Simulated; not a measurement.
A relaxed cell of Sn₄Se₃S is given with its symmetry left out. The cell was found from a structure generator's guess, not taken from experiment.

Theory: DFT PBE, scalar-relativistic, plane waves, PAW. Cutoff 420 eV, Γ-centred mesh, Gaussian smearing, no spin polarisation.

```
Sn Se S
1.0
     6.01271    0.00000    0.00000
     0.00000    6.01271    0.00000
     0.00000    0.00000    6.01271
Sn Se S
4 3 1
Direct
  0.50000 0.50000 0.00000
  0.00000 0.50000 0.50000
  0.50000 0.00000 0.50000
  0.00000 0.00000 0.00000
  0.00000 0.00000 0.50000
  0.50000 0.00000 0.00000
  0.00000 0.50000 0.00000
  0.50000 0.50000 0.50000
```

Formation energies are uncorrected and refer to the elements' standard structures at the same level. The references include grey tin.

Task: What space group does it have?

Result: Pm-3m (No. 221), with Se and S ordered on rock salt sites. Conventional cell: a = 6.013 Å. Sn on a site of symmetry 4/mmm is surrounded by 2 S at 3.01 Å and 4 Se at 3.01 Å; Sn on a site of symmetry m-3m has 6 Se at 3.01 Å; Se has 6 Sn at 3.01 Å; S has 6 Sn at 3.01 Å.

Task: How far does it lie from the elements in energy?

Result: −0.418 eV/atom. Whether it is stable depends on the other phases of the system, which aren't compared here.

Task: Is it a metal?

Result: No, the gap on the 6×6×6 mesh is 0.27 eV.

The last run used a 6×6×6 mesh for its 8-atom cell and Gaussian smearing of 0.02 eV. Kohn–Sham gaps at this level usually fall short of measured ones. The reference forms of S and Se are held partly by dispersion forces, which this level lacks. Small gaps are read on the mesh alone, and bands can cross between its points. Symmetry constrained the relaxation, so the result can be a saddle point.

Wall time of the runs with 8 atoms in the input, where recorded: PBE single point, 19 s; PBE cell relaxation, 3 min. They ran on one thread of Arm Neoverse N1. Launch command: `dft run input.yaml --threads 1 --pin off --max-ram 2560MiB --backend cpu --events-out ev --progress --plain --runs-dir out`. Each time covers all that its run computed. The hosts were shared, and the program was a development build.
